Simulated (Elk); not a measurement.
# Eigenvalues along a path: a virtual crystal with nuclear charges 56.28

```
cell (Å)
  0.0000 3.0389 3.0389
  3.0389 0.0000 3.0389
  3.0389 3.0389 0.0000
atom  nuclear charge  fractional position
  1  56.28  0.0000 0.0000 0.0000
```

This is a prototype cell at a chosen volume, and whether it is the ground state is a separate question.

Computed with Elk 11.2.3 (with local patches); functional PBE, scalar-relativistic. Settings: a Γ-centred 11×11×11 k mesh, Fermi–Dirac smearing of 0.054 eV, R·Kmax = 7.5, lmax = 8, sphere radii Z=56.28 2.60 bohr, no spin polarisation. Methods: all-electron APW+lo with Dirac cores.

This run: fcc structure.

Fractional nuclear charges stand for the mean of neighbouring elements (virtual-crystal approximation).

Spin–orbit coupling is left out of the bands (the Dirac cores keep it), which matters for the heavy atoms. Elk's basis wasn't converged run by run.

Path points, in fractions of the reciprocal vectors: Γ (0.000, 0.000, 0.000), X (0.500, 0.000, 0.500), U (0.625, 0.250, 0.625), K (0.375, 0.375, 0.750), L (0.500, 0.500, 0.500), W (0.500, 0.250, 0.750). The distance column jumps between branches of the path. Levels in eV from the Fermi level; bands 2 to 10, counted from the lowest band of the run. The gap is zero.

```
# k(1/Å) point b2 b3 b4 b5 b6 b7 b8 b9 b10
0.000 Γ -14.62 -14.62 -14.62 -2.95 1.63 1.63 1.63 3.31 3.31
0.148 - -14.64 -14.62 -14.62 -2.82 1.43 1.70 1.70 3.03 3.35
0.295 - -14.72 -14.65 -14.65 -2.44 0.99 1.92 1.92 2.41 3.47
0.443 - -14.83 -14.69 -14.69 -1.89 0.52 1.78 2.29 2.29 3.69
0.591 - -14.95 -14.74 -14.74 -1.33 0.11 1.38 2.78 2.78 3.94
0.738 - -15.05 -14.78 -14.78 -1.04 -0.19 1.48 3.38 3.38 4.22
0.886 - -15.12 -14.80 -14.80 -1.03 -0.38 1.96 4.04 4.04 4.49
1.034 X -15.14 -14.81 -14.81 -1.06 -0.45 2.24 4.49 4.49 4.63
1.156 - -15.13 -14.83 -14.81 -0.98 -0.38 2.08 4.02 4.37 4.79
1.277 - -15.10 -14.88 -14.79 -0.78 -0.21 1.72 3.48 4.08 4.48
1.399 U -15.05 -14.94 -14.77 -0.50 0.01 1.32 2.99 3.80 4.10
2.032 K -15.05 -14.94 -14.77 -0.50 0.01 1.32 2.99 3.80 4.10
2.169 - -15.00 -14.98 -14.74 -0.16 0.12 0.94 2.56 3.64 3.81
2.306 - -15.03 -14.90 -14.71 -0.29 0.38 0.68 2.29 3.17 4.28
2.444 - -15.01 -14.82 -14.68 -0.82 0.57 0.85 2.19 2.74 4.76
2.581 - -14.94 -14.75 -14.65 -1.43 0.62 1.32 2.26 2.36 4.09
2.718 - -14.84 -14.69 -14.64 -2.02 0.82 1.68 2.05 2.47 3.49
2.855 - -14.73 -14.65 -14.62 -2.51 1.14 1.78 1.82 2.80 3.25
2.992 - -14.65 -14.62 -14.62 -2.84 1.47 1.67 1.69 3.14 3.27
3.129 Γ -14.62 -14.62 -14.62 -2.95 1.63 1.63 1.63 3.31 3.31
3.278 - -14.65 -14.62 -14.62 -2.82 1.45 1.69 1.69 3.20 3.20
3.427 - -14.76 -14.63 -14.63 -2.44 1.10 1.81 1.81 3.03 3.03
3.576 - -14.90 -14.65 -14.65 -1.92 0.83 1.80 1.80 3.14 3.14
3.726 - -15.04 -14.67 -14.67 -1.45 0.80 1.66 1.66 3.57 3.57
3.875 - -15.14 -14.68 -14.68 -1.21 1.04 1.53 1.53 4.00 4.16
4.024 L -15.18 -14.69 -14.69 -1.15 1.21 1.48 1.48 4.01 4.61
4.146 - -15.17 -14.71 -14.69 -1.06 1.01 1.46 1.56 4.13 4.46
4.268 - -15.14 -14.76 -14.71 -0.79 0.65 1.29 1.78 4.15 4.40
4.390 - -15.10 -14.84 -14.73 -0.40 0.29 1.04 2.11 3.84 4.59
4.511 - -15.05 -14.91 -14.77 -0.01 0.03 0.81 2.32 3.77 4.66
4.633 - -15.00 -14.96 -14.81 -0.19 0.42 0.65 2.21 4.23 4.70
4.755 W -14.98 -14.98 -14.82 -0.25 0.59 0.59 2.08 4.72 4.72
4.884 - -15.04 -14.92 -14.82 -0.42 0.16 1.10 2.39 4.64 4.78
5.014 - -15.09 -14.86 -14.82 -0.73 -0.17 1.62 3.08 4.57 4.83
5.143 - -15.13 -14.83 -14.81 -0.97 -0.38 2.06 3.89 4.51 4.91
5.272 X -15.14 -14.81 -14.81 -1.06 -0.45 2.24 4.49 4.49 4.63
```

Time and hardware: the Elk run behind this took 12 s (wall time) on one thread of Arm Neoverse V2. The command was `OMP_NUM_THREADS=1 elk`. The host was shared with other jobs.
